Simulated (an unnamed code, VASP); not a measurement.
## HgS: VASP beside the unnamed code

File INCAR:

```
ALGO = Normal ; EDIFF = 1E-7
ENCUT = 520 ; GGA = PE
ISIF = 2 ; ISMEAR = -1
LASPH = T ; LCHARG = F
LREAL = F ; LWAVE = F
NBANDS = 16 ; NELM = 80
PREC = Accurate ; SIGMA = 0.05
```

Contents of KPOINTS:

```
k-points
0
Gamma
  8 8 8
```

The input POSCAR:

```
HgS
1.0
    3.7904397152      0.0000000000      0.0000000000
   -1.8952149252      3.2826170546      0.0000000000
    0.0000000000      0.0000000000      3.4445879988
Hg S
1 1
Direct
    0.0000000000      0.0000000000      0.0000000000
    0.3333300000      0.6666700000      0.5000000000
```

The input input.yaml:

```yaml
crystal:
  lattice:
    - [3.7904397152, 0.0, 0.0]
    - [-1.8952149252, 3.2826170546, 0.0]
    - [0.0, 0.0, 3.4445879988]
  atoms:
    - { symbol: Hg, position: [0.0, 0.0, 0.0] }
    - { symbol: S, position: [0.33333, 0.66667, 0.5] }
hamiltonian:
  xc: pbe
  pseudopotentials: { kind: paw }
kpoints:
  mp_grid: { grid: [8, 8, 8] }
scf:
  occupations: { method: fermi_dirac, width: 0.05 }
output:
  forces: true
  stress: true
  eigenvalues: true
  write_density: true
  write_potential: true
  elf: true
  volumetric_format: npy
```

Change from the starting cell: volume scaled by 0.96.

Alike in both runs: task single point; functional PBE; k mesh 8 × 8 × 8; occupations fermi-dirac, width 0.05 eV; no spin polarisation.

|  | VASP | unnamed code |
| --- | --- | --- |
| version | VASP 6.6.1 | unnamed code |
| potentials or method | VASP PAW PBE potentials, release 64 (Hg, S) | unnamed-code PAW |
| plane-wave cutoff (eV) | 520 | 420 |
| valence electrons in the cell | 18 | 26 |

|  | VASP | unnamed code | unnamed code less VASP |
| --- | --- | --- | --- |
| gap on the k mesh at the Fermi level (eV) | none | none | - |
| pressure (GPa) | 3.1 | 2.7 | -0.36 |
| largest component of the traceless stress (GPa) | 0.39 | 0.30 | -0.083 |

A gap of «none» marks a metal or a gap that the smearing closes. With one functional, cell and mesh, what is left measures potentials, basis and numerics. The two sets of potentials don't hold the same shells in valence.

Spin-orbit coupling is left out, which matters for the levels of Hg.

How long it took:

|  | VASP | unnamed code |
| --- | --- | --- |
| wall time | not given | 2.5 s |
| run on | 1 core | 1 thread |
| processor | Intel Xeon Platinum 8488C (Sapphire Rapids) | Intel Xeon at 2.3 GHz |
| launch command | `mpirun -np 1 vasp_std > vasp.out` | `dft run input.yaml --threads 1 --pin off --max-ram 3584MiB --backend cpu --events-out ev --progress --plain --runs-dir out` |

Each run was timed once on a host shared with other jobs, which can slow it. A run may also have computed things that aren't shown. The unnamed code was a development build. These times show the scale of the cost.
